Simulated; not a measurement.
Level of theory: DFT PBE, scalar-relativistic, plane waves, PAW. Settings: cutoff 420 eV, Γ-centred meshes spaced at most about 0.3 Å⁻¹, and about 0.25 Å⁻¹ or finer for metals (2π included), Gaussian smearing. No spin polarisation.

These are static total energies at zero pressure.

Question: Which of these relaxed structures of GaSe₅ is the lowest in energy?
A.

```
CELL_PARAMETERS angstrom
6.42783 0.00000 0.00000
-3.21391 5.56666 0.00000
0.00000 0.00000 3.72493
ATOMIC_POSITIONS crystal
Ga 0.00000 0.00000 0.50000
Se 0.67395 0.00000 0.00000
Se 0.00000 0.67395 0.00000
Se 0.32605 0.32605 0.00000
Se 0.33333 0.66667 0.50000
Se 0.66667 0.33333 0.50000
```

B.

```
CELL_PARAMETERS angstrom
7.14509 0.00000 0.00000
-3.57255 6.18783 0.00000
0.00000 0.00000 3.64642
ATOMIC_POSITIONS crystal
Ga 0.00000 0.00000 0.00000
Se 0.50000 0.50000 0.50000
Se 0.66667 0.33333 0.00000
Se 0.00000 0.50000 0.50000
Se 0.33333 0.66667 0.00000
Se 0.50000 0.00000 0.50000
```

Answer: A. The other, B, lies 115 meV/atom higher. Forms: A P-62m; B P6/mmm. Counting Se atoms around Ga (those within 1.25 times the shortest such distance or 1.15 times the sum of covalent radii, 1.27 where that leaves under three; the shortest distance is added where it exceeds 1.18 times the sum of covalent radii): A has Ga 6; B has Ga 18 from 4.0 Å. Both come from invented guesses. The lowest form computed isn't among them: it has space group P-6m2 (No. 187), 22.5 Å³/atom and lies 65 meV/atom below the best shown. Even the lowest of the cells shown lies +0.20 eV/atom against the elements.

In P-62m, P6/mmm an odd number of electrons in the primitive cell allows no gap without spin; a larger cell or a magnetic state could open one. Cells relaxed within their symmetry can be saddle points. Some types were kept out of the candidates beforehand, so the set may lack a known form.
